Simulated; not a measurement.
The cell is AlAs built on the wurtzite prototype; cell and atoms were relaxed with r2SCAN. Space group P6_3mc (No. 186), hexagonal; a = 4.007 Å, c = 6.584 Å in the conventional setting, 22.89 Å³ an atom. Al is surrounded by 4 As at 2.46–2.47 Å; As is surrounded by 4 Al at 2.46–2.47 Å.

```
Al As
1.0
     4.00698    0.00000    0.00000
    -2.00349    3.47015    0.00000
     0.00000    0.00000    6.58414
Al As
2 2
Direct
  0.33333 0.66667 0.00026
  0.66667 0.33333 0.50026
  0.33333 0.66667 0.37474
  0.66667 0.33333 0.87474
```

The questions ask for values computed with an electronic-structure code on this geometry. (Calculated; non-magnetic; the phase may be known or hypothetical.)

Given (12×12×4 mesh): The LDA gap is indirect, 1.61 eV (Γ to L–M (0.30 of the way from L)), below the direct gap of 1.65 eV at Γ.

(1) Estimate the gap with PBE on 12×12×4.

(2) Estimate the gap with PBE+SOC on 12×12×4.

(3) Estimate the gap with HSE06 on 6×6×4.

(4) How does the gap change from LDA to PBE0 (6×6×4)?

(5) What does G0W0@PBE with 273 empty bands, a screening cutoff of 120 eV and a 6×6×2 mesh give?

(6) Roughly how does the cost of the LDA run (12×12×4) compare with r2SCAN's (12×12×4)?

(7) What are ε∞ and the Born charges with r2SCAN?

(8) Relaxed again with PBEsol, is the cell stable at the zone centre, and where do its optical modes lie?

(9) Going by these computed values, what does each step up buy?

## Answers

(1) With PBE the valence top lies at Γ and the conduction bottom at L–M (0.30 of the way from L), 1.72 eV higher; the smallest vertical gap, at Γ, is 1.78 eV. The gap differs by +0.11 eV from LDA's.

(2) PBE+SOC gives an indirect gap of 1.62 eV, from Γ to L–M (0.30 of the way from L); the least direct gap is 1.68 eV at Γ. Spin-orbit coupling itself accounts for -0.10 eV. The gap differs by +0.01 eV from LDA's.

(3) With HSE06 the valence top lies at Γ and the conduction bottom at L–M (0.30 of the way from L), 2.41 eV higher; the smallest vertical gap, at Γ, is 2.52 eV. The gap differs by +0.80 eV from LDA's.

(4) The PBE0 gap is indirect, 3.05 eV (Γ to L–M (0.30 of the way from L)), below the direct gap of 3.18 eV at Γ. The gap differs by +1.44 eV from LDA's.

(5) 2.40 eV (PBE's gap over the path plus the quasiparticle shift read on the mesh). Over the mesh points the PBE gap of 1.75 eV becomes a quasiparticle gap of 2.43 eV (Γ to M), a change of +0.68 eV. Renormalisation factors Z lie between 0.73 and 0.79. G0W0 here is at a finite number of bands, screening cutoff and k mesh, not at the basis limit.

(6) About 0.5 times as much (13 core-seconds against 29 core-seconds, on a shared machine).

(7) The electronic dielectric tensor ε∞ is 8.09 along x and y, 8.42 along z. Born charges, averaged over directions: Al +2.17, As -2.17 e.

(8) All optical modes at Γ are real, from 67 to 357 cm⁻¹ without the longitudinal term; this says nothing of other wave vectors. With the long-range field the highest mode reaches 387 cm⁻¹. The program warns that the force constants, and all that is formed from them, aren't settled on this k mesh.

(9) Set against the finite-basis gap of 2.40 eV from G0W0@PBE (273 empty bands, 120 eV, 6×6×2), the closest functional is HSE06, which differs by +0.01 eV, at about 14 times r2SCAN's cost; G0W0 itself took about 14 times r2SCAN's cost. The others: r2SCAN -0.27, PBE0 +0.65, PBE -0.68, LDA -0.79 eV. The yardstick's own error is a tenth of an eV or more. r2SCAN covers 60 % of the step from PBE to HSE06, while HSE06 needs about 14 times r2SCAN's cost (on a coarser mesh). For gaps to 0.1 eV, spin-orbit coupling (up to 0.10 eV here) has to be included. All these functionals give a gap of the same kind, indirect.

Only the levels marked +SOC include spin-orbit coupling.

Where an edge lies off the special points, it is a point of the mesh or the k point where a search put PBE's edge or least direct gap, reused for the other functionals, whose own edges may lie a little apart; PBE's own value is read along its path and can be a few hundredths of an eV high.

The meshes of the hybrids are coarse, so their gaps aren't converged to the digits shown.
